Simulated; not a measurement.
**Forms of AlAs3: one energy to predict**

The calculation used DFT PBE, scalar-relativistic, plane waves, PAW. Settings: cutoff 420 eV, Γ-centred meshes spaced at most about 0.3 Å⁻¹, and about 0.25 Å⁻¹ or finer for metals (2π included), Gaussian smearing. No spin polarisation.

Temperature and zero-point effects are left out. Rows are sorted by volume; energies count from the lowest form computed. Coordination counts As atoms around Al (those within 1.25 times the shortest such distance or 1.15 times the sum of covalent radii, 1.27 where that leaves under three; a plus sign parts nearer from farther groups; the shortest distance is added where it exceeds 1.18 times the sum of covalent radii). The table shows 7 of 9 forms computed.

```csv
row,form,source,atoms,coordination,V (Å³/atom),gap on mesh (eV),ΔE (meV/atom)
1,"BiF3 (D0_3) type, Fm-3m",invented,4,Al 8+6 from 2.9 Å,18.6,0,393
2,"A15 type, Pm-3n",invented,8,Al 12 from 3.0 Å,18.9,0,479
3,"Cu3Au (L1_2) type, Pm-3m",invented,4,Al 12 from 3.0 Å,19.0,0,413
4,"Ni3Sn (D0_19) type, P6_3/mmc",invented,8,Al 12 from 3.0 Å,19.3,0,?
5,Aem2,invented,8,Al 5+1,20.5,0,0
6,P6_322,invented,8,Al 6,21.9,0,241
7,P6_3/mmc,invented,8,Al 3,23.6,0,159
```

The cell of row 4:

```cif
data_structure
_symmetry_space_group_name_H-M 'P6_3/mmc'
_symmetry_Int_Tables_number 194
_cell_length_a 5.9538
_cell_length_b 5.9538
_cell_length_c 5.0204
_cell_angle_alpha 90.000
_cell_angle_beta 90.000
_cell_angle_gamma 120.000
_cell_volume 154.12
loop_
_atom_site_label
_atom_site_type_symbol
_atom_site_symmetry_multiplicity
_atom_site_Wyckoff_symbol
_atom_site_fract_x
_atom_site_fract_y
_atom_site_fract_z
_atom_site_occupancy
Al1 Al 2 c 0.33333 0.66667 0.25000 1
As1 As 6 h 0.81852 0.63705 0.25000 1
```

Question: How far above the lowest form does the open row lie?

Answer: 0.39 eV/atom, which puts it above row 6 and below row 1. Counting As atoms around Al, row 4 has Al 12 from 3.0 Å and the lowest form (row 5) has Al 5+1. The lowest form (row 5) holds As–As chains (shortest 2.47 Å); in row 4 the shortest As–As distance is 2.71 Å, near bonding range too.

An observed structure of this formula, if there is one, may be missing.

For metals, differences of a few meV/atom aren't resolved. Weakly bound directions are ill-defined at this level, which has no dispersion term (P6_3/mmc at 23.6 Å³/atom), and this can change margins and order among such cells. Cells relaxed within their symmetry can be saddle points. Some types were kept out of the candidates beforehand, so the set may lack a known form.

The dense packings, rows 1 to 4, all lie well above the Aem2 form, with rows 1 and 4 practically level. Low density alone doesn't bring stability, however, since rows 6 and 7 are more open than row 5 yet higher in energy.

The likely reason is covalent bonding. If Al gives up its three valence electrons, each As gains one and needs two As–As bonds to complete its octet, as in the chains of row 5. Row 4 partly imitates this: its As atoms draw together into triangles, which also give each As two close neighbours, but at 2.71 Å these contacts are stretched, and the twelve long Al–As contacts probably make poor use of Al's few valence electrons.

This electron count would allow a gap, so the zero gap of row 5 suggests that interactions beyond the simple chain picture broaden the bands into overlap, unless PBE closes a small gap. Being lowest here doesn't show that AlAs3 is stable against separation into AlAs and arsenic.
